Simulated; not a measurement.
**LuSe (rocksalt): zero-pressure volume and bulk modulus with PBEsol**

Aim: take the cell of LuSe (rocksalt) to zero pressure with PBEsol, then fit an equation of state.

Computed with an electronic-structure code (DFT PBEsol, scalar-relativistic, plane waves, PAW, unless a step's input says otherwise).

1 further run of the same task is left out (for a known fault of the program).

## Step 1: Starting point

The structure is cubic, space group Fm-3m (No. 225). Conventional cell: a = 5.576 Å, b = 5.576 Å, c = 5.576 Å, α = 90.00°, β = 90.00°, γ = 90.00°. Lu (site symmetry m-3m) is surrounded by 6 Se at 2.79 Å. Around Se (site symmetry m-3m) lie 6 Lu at 2.79 Å.

As a file:

```cif
data_structure
_symmetry_space_group_name_H-M 'Fm-3m'
_symmetry_Int_Tables_number 225
_cell_length_a 5.5760
_cell_length_b 5.5760
_cell_length_c 5.5760
_cell_angle_alpha 90.000
_cell_angle_beta 90.000
_cell_angle_gamma 90.000
_cell_volume 173.37
loop_
_atom_site_label
_atom_site_type_symbol
_atom_site_symmetry_multiplicity
_atom_site_Wyckoff_symbol
_atom_site_fract_x
_atom_site_fract_y
_atom_site_fract_z
_atom_site_occupancy
Lu1 Lu 4 b 0.50000 0.00000 0.00000 1
Se1 Se 4 a 0.00000 0.00000 0.00000 1
```

At PBE, an earlier run found 3.12 GPa for this cell of 21.671 Å³/atom (8×8×8 mesh), no gap. The cell is compressed at this level.

## Step 2: At the given cell

input.yaml reads:

```yaml
crystal:
  lattice:
    - [0.0, 2.7880013778, 2.7880013778]
    - [2.7880013778, 0.0, 2.7880013778]
    - [2.7880013778, 2.7880013778, 0.0]
  atoms:
    - { symbol: Lu, position: [0.5, 0.5, 0.5] }
    - { symbol: Se, position: [0.0, 0.0, 0.0] }
basis:
  ecutwfc: 420
  ecutrho_ratio: 4
kpoints:
  mp_grid: { grid: [8, 8, 8] }
hamiltonian:
  xc: pbesol
scf:
  occupations: { method: gaussian, width: 0.05 }
output:
  forces: true
  stress: true
  eigenvalues: true
```

Launch:

```bash
$ dft run input.yaml --threads 4 --pin off --max-ram 6144MiB --backend cpu --events-out ev --progress --plain --runs-dir out
```

Standard output, shortened:

```text
Warning: RAYON_NUM_THREADS=4 ignored (pool sized by the plan → 4); use --threads N
[...]
Pseudopotentials: kind: paw
Pseudopotential: Lu, paw, valence charge 25, recommended cutoff 420 eV (normal), Lu.paw
Pseudopotential: Se, paw, valence charge 16, recommended cutoff 420 eV (normal), Se.paw
Functional definition: PBEsol
[...]
Crystal: 2 atoms, lattice volume = 43.342 Å³
Basis set: ecut = 420 eV, 869 PW (Γ), exchange–correlation on 54×54×54 points (8 copies of the dense FFT grid, shifted against one another)
Bands: 25, of which v1, the nominal top of the filled ones, is band 21 counted from 1 (20 counted from 0)
Symmetry: 48 space group operations
Space group: Fm-3m (ITA 225), of the structure as read, at distance tolerance 3.5e-5 Å
k-points: 29 of 512
[...]
SCF iter   1: F=—  HF=-20038.925620 eV  |F-HF|=—  |Δ(HF+E_count)|=         —  Δρ=2.32e-3  dr2=3.11e-3  ethr=1.77e-3  ⟨swp⟩=5.2  Hψ=3449  notcnv=0
[...]
SCF iter   6: F=-20038.922010 eV  HF=-20038.922010 eV  |F-HF|=2.72e-8  |Δ(HF+E_count)|=   1.63e-7  Δρ=2.11e-5  dr2=4.46e-8  ethr=2.44e-10  ⟨swp⟩=9.4  Hψ=4571  notcnv=0
[...]
SCF converged after 6 iterations
Free energy (F): -20038.922010 eV
[...]
E sigma→0 (E₀):  -20038.920604 eV
Entropy (-TS):   -0.002812 eV (-1.406 meV/atom)
Fermi energy:    16.023112 eV
[...]
--- Forces (eV/Å), atoms counted from 1 ---
  atom   1  Lu     0.00000000    -0.00000000     0.00000000
  atom   2  Se    -0.00000000     0.00000000    -0.00000000
[...]
--- Stress (GPa, compression-positive) ---
       -1.082208       0.000000       0.000000
       -0.000000      -1.082208       0.000000
        0.000000       0.000000      -1.082208
  P = ⅓ Tr σ = -1.0822 GPa (-10.822 kbar)
--- Band table (eV; the first three rows and the last of 29) ---
  k-point 0: bands = ["-41.2243", "-33.2907", "-33.2907", "-33.2772", "-33.2772", "-33.2772", "-11.9072", "-11.9072", "-11.9072", "0.2011", "9.8420", "9.8420", "9.8420", "9.9775", "10.0191", "10.0191", "10.0191", "13.1458", "13.1458", "13.1458", "15.8395", "15.8395", "15.8395", "16.3080", [...]
[...]
```

Wall time 1.1 s (4 threads of Arm Neoverse V1, shared host); peak memory 0.35 GiB.

This gives: volume 21.671 Å³/atom, pressure -1.08 GPa, no gap.

## Step 3: Stepping to 21.515 Å³/atom

Edit input.yaml of step 2 so:

```diff
@@ -2,5 +2,5 @@
   lattice:
-    - [0.0, 2.7880013778, 2.7880013778]
-    - [2.7880013778, 0.0, 2.7880013778]
-    - [2.7880013778, 2.7880013778, 0.0]
+    - [0.0, 2.7812803054, 2.7812803054]
+    - [2.7812803054, 0.0, 2.7812803054]
+    - [2.7812803054, 2.7812803054, 0.0]
   atoms:
```

Launch:

```bash
$ dft run input.yaml --threads 4 --pin off --max-ram 6144MiB --backend cpu --events-out ev --progress --plain --runs-dir out
```

Standard output, shortened:

```text
Warning: RAYON_NUM_THREADS=4 ignored (pool sized by the plan → 4); use --threads N
[...]
[... 4 set-up lines as earlier in the session ...]
[...]
Crystal: 2 atoms, lattice volume = 43.029 Å³
Basis set: ecut = 420 eV, 869 PW (Γ), exchange–correlation on 54×54×54 points (8 copies of the dense FFT grid, shifted against one another)
Bands: 25, of which v1, the nominal top of the filled ones, is band 21 counted from 1 (20 counted from 0)
[... 2 set-up lines as earlier in the session ...]
k-points: 29 of 512
[...]
SCF iter   1: F=—  HF=-20038.927164 eV  |F-HF|=—  |Δ(HF+E_count)|=         —  Δρ=2.36e-3  dr2=3.03e-3  ethr=1.77e-3  ⟨swp⟩=5.1  Hψ=3439  notcnv=0
[...]
SCF iter   6: F=-20038.923478 eV  HF=-20038.923478 eV  |F-HF|=3.43e-8  |Δ(HF+E_count)|=   1.50e-7  Δρ=2.22e-5  dr2=4.31e-8  ethr=2.44e-10  ⟨swp⟩=9.6  Hψ=4658  notcnv=0
[...]
SCF converged after 6 iterations
Free energy (F): -20038.923478 eV
[...]
E sigma→0 (E₀):  -20038.922072 eV
Entropy (-TS):   -0.002812 eV (-1.406 meV/atom)
Fermi energy:    16.146321 eV
[...]
--- Forces (eV/Å), atoms counted from 1 ---
  atom   1  Lu     0.00000000    -0.00000000     0.00000000
  atom   2  Se    -0.00000000     0.00000000     0.00000000
[...]
--- Stress (GPa, compression-positive) ---
       -0.429783       0.000000       0.000000
        0.000000      -0.429783       0.000000
        0.000000       0.000000      -0.429783
  P = ⅓ Tr σ = -0.4298 GPa (-4.298 kbar)
--- Band table (eV; the first three rows and the last of 29) ---
  k-point 0: bands = ["-41.0795", "-33.1685", "-33.1685", "-33.1549", "-33.1549", "-33.1549", "-11.7645", "-11.7645", "-11.7645", "0.2949", "9.9809", "9.9809", "9.9809", "10.1202", "10.1629", "10.1629", "10.1629", "13.2813", "13.2813", "13.2813", "15.9555", "15.9555", "15.9555", [...]
[...]
```

Wall time 1.2 s (4 threads of Arm Neoverse V1, shared host); peak memory 0.35 GiB.

This gives: volume 21.515 Å³/atom, pressure -0.43 GPa, metallic.

## Step 4: Stepping to 21.415 Å³/atom

Edit input.yaml of step 3 so:

```diff
@@ -2,5 +2,5 @@
   lattice:
-    - [0.0, 2.7812803054, 2.7812803054]
-    - [2.7812803054, 0.0, 2.7812803054]
-    - [2.7812803054, 2.7812803054, 0.0]
+    - [0.0, 2.776978072, 2.776978072]
+    - [2.776978072, 0.0, 2.776978072]
+    - [2.776978072, 2.776978072, 0.0]
   atoms:
```

Launch:

```bash
$ dft run input.yaml --threads 4 --pin off --max-ram 6144MiB --backend cpu --events-out ev --progress --plain --runs-dir out
```

Standard output, shortened:

```text
Warning: RAYON_NUM_THREADS=4 ignored (pool sized by the plan → 4); use --threads N
[...]
[... 4 set-up lines as earlier in the session ...]
[...]
Crystal: 2 atoms, lattice volume = 42.830 Å³
Basis set: ecut = 420 eV, 869 PW (Γ), exchange–correlation on 54×54×54 points (8 copies of the dense FFT grid, shifted against one another)
Bands: 25, of which v1, the nominal top of the filled ones, is band 21 counted from 1 (20 counted from 0)
[... 2 set-up lines as earlier in the session ...]
k-points: 29 of 512
[...]
SCF iter   1: F=—  HF=-20038.927771 eV  |F-HF|=—  |Δ(HF+E_count)|=         —  Δρ=2.34e-3  dr2=2.97e-3  ethr=1.77e-3  ⟨swp⟩=5.1  Hψ=3415  notcnv=0
[...]
SCF iter   7: F=-20038.923753 eV  HF=-20038.923753 eV  |F-HF|=2.44e-8  |Δ(HF+E_count)|=   5.54e-8  Δρ=6.23e-6  dr2=1.37e-8  ethr=2.44e-10  ⟨swp⟩=9.0  Hψ=4418  notcnv=0
[...]
SCF converged after 7 iterations
Free energy (F): -20038.923753 eV
[...]
E sigma→0 (E₀):  -20038.922347 eV
Entropy (-TS):   -0.002813 eV (-1.406 meV/atom)
Fermi energy:    16.225727 eV
[...]
--- Forces (eV/Å), atoms counted from 1 ---
  atom   1  Lu     0.00000000    -0.00000000    -0.00000000
  atom   2  Se    -0.00000000     0.00000000    -0.00000000
[...]
--- Stress (GPa, compression-positive) ---
       -0.000284       0.000000      -0.000000
        0.000000      -0.000284       0.000000
       -0.000000      -0.000000      -0.000284
  P = ⅓ Tr σ = -0.0003 GPa (-0.003 kbar)
--- Band table (eV; the first three rows and the last of 29) ---
  k-point 0: bands = ["-40.9864", "-33.0895", "-33.0895", "-33.0757", "-33.0757", "-33.0757", "-11.6727", "-11.6727", "-11.6727", "0.3554", "10.0698", "10.0698", "10.0698", "10.2117", "10.2551", "10.2551", "10.2551", "13.3687", "13.3687", "13.3687", "16.0301", "16.0301", "16.0301", [...]
[...]
```

Wall time 1.2 s (4 threads of Arm Neoverse V1, shared host); peak memory 0.35 GiB.

This gives: volume 21.415 Å³/atom, pressure 0.00 GPa, a metal on this mesh.

## Step 5: Volume × 0.98 of the new zero

Edit input.yaml of step 4 so:

```diff
@@ -2,5 +2,5 @@
   lattice:
-    - [0.0, 2.776978072, 2.776978072]
-    - [2.776978072, 0.0, 2.776978072]
-    - [2.776978072, 2.776978072, 0.0]
+    - [0.0, 2.7583400737, 2.7583400737]
+    - [2.7583400737, 0.0, 2.7583400737]
+    - [2.7583400737, 2.7583400737, 0.0]
   atoms:
```

Launch:

```bash
$ dft run input.yaml --threads 4 --pin off --max-ram 6144MiB --backend cpu --events-out ev --progress --plain --runs-dir out
```

Standard output, shortened:

```text
Warning: RAYON_NUM_THREADS=4 ignored (pool sized by the plan → 4); use --threads N
[...]
[... 4 set-up lines as earlier in the session ...]
[...]
Crystal: 2 atoms, lattice volume = 41.973 Å³
Basis set: ecut = 420 eV, 869 PW (Γ), exchange–correlation on 54×54×54 points (8 copies of the dense FFT grid, shifted against one another)
Bands: 25, of which v1, the nominal top of the filled ones, is band 21 counted from 1 (20 counted from 0)
[... 2 set-up lines as earlier in the session ...]
k-points: 29 of 512
[...]
SCF iter   1: F=—  HF=-20038.922142 eV  |F-HF|=—  |Δ(HF+E_count)|=         —  Δρ=2.31e-3  dr2=2.79e-3  ethr=1.77e-3  ⟨swp⟩=5.2  Hψ=3507  notcnv=0
[...]
SCF iter   6: F=-20038.918554 eV  HF=-20038.918554 eV  |F-HF|=1.10e-8  |Δ(HF+E_count)|=   1.65e-7  Δρ=1.73e-5  dr2=3.50e-8  ethr=2.44e-10  ⟨swp⟩=9.7  Hψ=4663  notcnv=0
[...]
SCF converged after 6 iterations
Free energy (F): -20038.918554 eV
[...]
E sigma→0 (E₀):  -20038.917143 eV
Entropy (-TS):   -0.002821 eV (-1.411 meV/atom)
Fermi energy:    16.574803 eV
[...]
--- Forces (eV/Å), atoms counted from 1 ---
  atom   1  Lu     0.00000000    -0.00000000     0.00000000
  atom   2  Se    -0.00000000     0.00000000     0.00000000
[...]
--- Stress (GPa, compression-positive) ---
        1.974704      -0.000000      -0.000000
       -0.000000       1.974704       0.000000
       -0.000000       0.000000       1.974704
  P = ⅓ Tr σ = 1.9747 GPa (19.747 kbar)
--- Band table (eV; the first three rows and the last of 29) ---
  k-point 0: bands = ["-40.5784", "-32.7434", "-32.7434", "-32.7288", "-32.7288", "-32.7288", "-11.2704", "-11.2704", "-11.2704", "0.6219", "10.4596", "10.4596", "10.4596", "10.6126", "10.6592", "10.6592", "10.6592", "13.7545", "13.7545", "13.7545", "16.3581", "16.3581", "16.3581", [...]
[...]
```

Wall time 1.1 s (4 threads of Arm Neoverse V1, shared host); peak memory 0.35 GiB.

In short: volume 20.987 Å³/atom, pressure 1.97 GPa, metallic.

## Step 6: Volume × 1.02 of the new zero

Edit input.yaml of step 5 so:

```diff
@@ -2,5 +2,5 @@
   lattice:
-    - [0.0, 2.7583400737, 2.7583400737]
-    - [2.7583400737, 0.0, 2.7583400737]
-    - [2.7583400737, 2.7583400737, 0.0]
+    - [0.0, 2.7953691912, 2.7953691912]
+    - [2.7953691912, 0.0, 2.7953691912]
+    - [2.7953691912, 2.7953691912, 0.0]
   atoms:
```

Launch:

```bash
$ dft run input.yaml --threads 4 --pin off --max-ram 6144MiB --backend cpu --events-out ev --progress --plain --runs-dir out
```

Standard output, shortened:

```text
Warning: RAYON_NUM_THREADS=4 ignored (pool sized by the plan → 4); use --threads N
[...]
[... 4 set-up lines as earlier in the session ...]
[...]
Crystal: 2 atoms, lattice volume = 43.687 Å³
Basis set: ecut = 420 eV, 869 PW (Γ), exchange–correlation on 54×54×54 points (8 copies of the dense FFT grid, shifted against one another)
Bands: 25, of which v1, the nominal top of the filled ones, is band 21 counted from 1 (20 counted from 0)
[... 2 set-up lines as earlier in the session ...]
k-points: 29 of 512
[...]
SCF iter   1: F=—  HF=-20038.922785 eV  |F-HF|=—  |Δ(HF+E_count)|=         —  Δρ=2.33e-3  dr2=3.22e-3  ethr=1.77e-3  ⟨swp⟩=5.2  Hψ=3413  notcnv=0
[...]
SCF iter   6: F=-20038.918927 eV  HF=-20038.918927 eV  |F-HF|=2.01e-8  |Δ(HF+E_count)|=   2.14e-7  Δρ=2.20e-5  dr2=3.64e-8  ethr=2.44e-10  ⟨swp⟩=9.6  Hψ=4578  notcnv=0
[...]
SCF converged after 6 iterations
Free energy (F): -20038.918927 eV
[...]
E sigma→0 (E₀):  -20038.917521 eV
Entropy (-TS):   -0.002812 eV (-1.406 meV/atom)
Fermi energy:    15.889268 eV
[...]
--- Forces (eV/Å), atoms counted from 1 ---
  atom   1  Lu     0.00000000    -0.00000000    -0.00000000
  atom   2  Se    -0.00000000     0.00000000     0.00000000
[...]
--- Stress (GPa, compression-positive) ---
       -1.772514       0.000000       0.000000
        0.000000      -1.772514       0.000000
        0.000000      -0.000000      -1.772514
  P = ⅓ Tr σ = -1.7725 GPa (-17.725 kbar)
--- Band table (eV; the first three rows and the last of 29) ---
  k-point 0: bands = ["-41.3815", "-33.4233", "-33.4233", "-33.4101", "-33.4101", "-33.4101", "-12.0622", "-12.0622", "-12.0622", "0.0991", "9.6915", "9.6915", "9.6915", "9.8230", "9.8634", "9.8634", "9.8634", "12.9989", "12.9989", "12.9989", "15.7134", "15.7134", "15.7134", "16.1126", "16.6185"]
[...]
```

Wall time 1 s (4 threads of Arm Neoverse V1, shared host); peak memory 0.34 GiB.

This gives: volume 21.843 Å³/atom, pressure -1.77 GPa, a metal on this mesh.

## Step 7: Volume × 0.96 of the new zero

Edit input.yaml of step 6 so:

```diff
@@ -2,5 +2,5 @@
   lattice:
-    - [0.0, 2.7953691912, 2.7953691912]
-    - [2.7953691912, 0.0, 2.7953691912]
-    - [2.7953691912, 2.7953691912, 0.0]
+    - [0.0, 2.7394467405, 2.7394467405]
+    - [2.7394467405, 0.0, 2.7394467405]
+    - [2.7394467405, 2.7394467405, 0.0]
   atoms:
```

Launch:

```bash
$ dft run input.yaml --threads 4 --pin off --max-ram 6144MiB --backend cpu --events-out ev --progress --plain --runs-dir out
```

Standard output, shortened:

```text
Warning: RAYON_NUM_THREADS=4 ignored (pool sized by the plan → 4); use --threads N
[...]
[... 4 set-up lines as earlier in the session ...]
[...]
Crystal: 2 atoms, lattice volume = 41.117 Å³
Basis set: ecut = 420 eV, 821 PW (Γ), exchange–correlation on 54×54×54 points (8 copies of the dense FFT grid, shifted against one another)
Bands: 25, of which v1, the nominal top of the filled ones, is band 21 counted from 1 (20 counted from 0)
[... 2 set-up lines as earlier in the session ...]
k-points: 29 of 512
[...]
SCF iter   1: F=—  HF=-20038.905729 eV  |F-HF|=—  |Δ(HF+E_count)|=         —  Δρ=2.34e-3  dr2=2.67e-3  ethr=1.77e-3  ⟨swp⟩=5.1  Hψ=3488  notcnv=0
[...]
SCF iter   6: F=-20038.902248 eV  HF=-20038.902248 eV  |F-HF|=7.82e-8  |Δ(HF+E_count)|=   1.66e-7  Δρ=1.72e-5  dr2=6.60e-8  ethr=2.44e-10  ⟨swp⟩=8.8  Hψ=5373  notcnv=0
[...]
SCF converged after 6 iterations
Free energy (F): -20038.902248 eV
[...]
E sigma→0 (E₀):  -20038.900827 eV
Entropy (-TS):   -0.002840 eV (-1.420 meV/atom)
Fermi energy:    16.937273 eV
[...]
--- Forces (eV/Å), atoms counted from 1 ---
  atom   1  Lu     0.00000000    -0.00000000     0.00000000
  atom   2  Se    -0.00000000    -0.00000000     0.00000000
[...]
--- Stress (GPa, compression-positive) ---
        4.172388       0.000000       0.000000
       -0.000000       4.172388       0.000000
       -0.000000       0.000000       4.172388
  P = ⅓ Tr σ = 4.1724 GPa (41.724 kbar)
--- Band table (eV; the first three rows and the last of 29) ---
  k-point 0: bands = ["-40.1566", "-32.3826", "-32.3826", "-32.3673", "-32.3673", "-32.3673", "-10.8544", "-10.8544", "-10.8544", "0.8992", "10.8619", "10.8619", "10.8619", "11.0270", "11.0770", "11.0770", "11.0770", "14.1573", "14.1573", "14.1573", "16.6980", "16.6980", "16.6980", [...]
[...]
```

Wall time 1.1 s (4 threads of Arm Neoverse V1, shared host); peak memory 0.34 GiB.

Read off: volume 20.558 Å³/atom, pressure 4.17 GPa, metallic.

## Step 8: Volume × 1.04 of the new zero

Edit input.yaml of step 7 so:

```diff
@@ -2,5 +2,5 @@
   lattice:
-    - [0.0, 2.7394467405, 2.7394467405]
-    - [2.7394467405, 0.0, 2.7394467405]
-    - [2.7394467405, 2.7394467405, 0.0]
+    - [0.0, 2.8135214478, 2.8135214478]
+    - [2.8135214478, 0.0, 2.8135214478]
+    - [2.8135214478, 2.8135214478, 0.0]
   atoms:
```

Launch:

```bash
$ dft run input.yaml --threads 4 --pin off --max-ram 6144MiB --backend cpu --events-out ev --progress --plain --runs-dir out
```

Standard output, shortened:

```text
Warning: RAYON_NUM_THREADS=4 ignored (pool sized by the plan → 4); use --threads N
[...]
[... 4 set-up lines as earlier in the session ...]
[...]
Crystal: 2 atoms, lattice volume = 44.543 Å³
Basis set: ecut = 420 eV, 893 PW (Γ), exchange–correlation on 54×54×54 points (8 copies of the dense FFT grid, shifted against one another)
Bands: 25, of which v1, the nominal top of the filled ones, is band 21 counted from 1 (20 counted from 0)
[... 2 set-up lines as earlier in the session ...]
k-points: 29 of 512
[...]
SCF iter   1: F=—  HF=-20038.909046 eV  |F-HF|=—  |Δ(HF+E_count)|=         —  Δρ=2.37e-3  dr2=3.57e-3  ethr=1.77e-3  ⟨swp⟩=5.2  Hψ=3434  notcnv=0
[...]
SCF iter   7: F=-20038.905113 eV  HF=-20038.905113 eV  |F-HF|=3.01e-9  |Δ(HF+E_count)|=   4.17e-8  Δρ=3.41e-6  dr2=1.46e-9  ethr=2.33e-10  ⟨swp⟩=5.8  Hψ=3499  notcnv=0
[...]
SCF converged after 7 iterations
Free energy (F): -20038.905113 eV
[...]
E sigma→0 (E₀):  -20038.903701 eV
Entropy (-TS):   -0.002825 eV (-1.412 meV/atom)
Fermi energy:    15.564686 eV
[...]
--- Forces (eV/Å), atoms counted from 1 ---
  atom   1  Lu     0.00000000    -0.00000000     0.00000000
  atom   2  Se    -0.00000000    -0.00000000     0.00000000
[...]
--- Stress (GPa, compression-positive) ---
       -3.362314       0.000000       0.000000
        0.000000      -3.362314      -0.000000
       -0.000000       0.000000      -3.362314
  P = ⅓ Tr σ = -3.3623 GPa (-33.623 kbar)
--- Band table (eV; the first three rows and the last of 29) ---
  k-point 0: bands = ["-41.7640", "-33.7440", "-33.7440", "-33.7315", "-33.7315", "-33.7315", "-12.4394", "-12.4394", "-12.4394", "-0.1478", "9.3250", "9.3250", "9.3250", "9.4468", "9.4845", "9.4845", "9.4845", "12.6443", "12.6443", "12.6443", "15.4074", "15.4074", "15.4074", "15.6405", "16.2875"]
[...]
```

It took 1.1 s on 4 threads of Arm Neoverse V1, shared host; peak memory 0.35 GiB.

This gives: volume 22.272 Å³/atom, pressure -3.36 GPa, a metal on this mesh.

## Step 9: Energy and pressure against volume

Energies have the smearing extrapolated to zero and count from the lowest point.

```
volume (Å³/atom)  energy (meV/atom)  pressure (GPa)
          20.558              10.76            4.17
          20.987               2.60            1.97
          21.415               0.00            0.00
          21.843               2.41           -1.77
          22.272               9.32           -3.36
```

volume (Å³/atom), energy (meV/atom) and a bar:
```
    20.56       10.8 ##############################
    20.99        2.6 #######
    21.41        0.0 
    21.84        2.4 #######
    22.27        9.3 ##########################
```

## Step 10: Summary of results

```
       quantity           value
             V0  21.416 Å³/atom
             B0          94 GPa
gap on the mesh    none (metal)
    time in all           7.9 s
```

What this shows: PBEsol puts the minimum at 21.42 Å³/atom, -1.2 % from the cell given, which stood at 3.1 GPa under PBE, with a bulk modulus of 94 GPa. The PAW datasets were made for PBE. Spin polarisation wasn't allowed in this run. Spin–orbit coupling is left out, though the cell holds Lu; it splits the 4f levels.
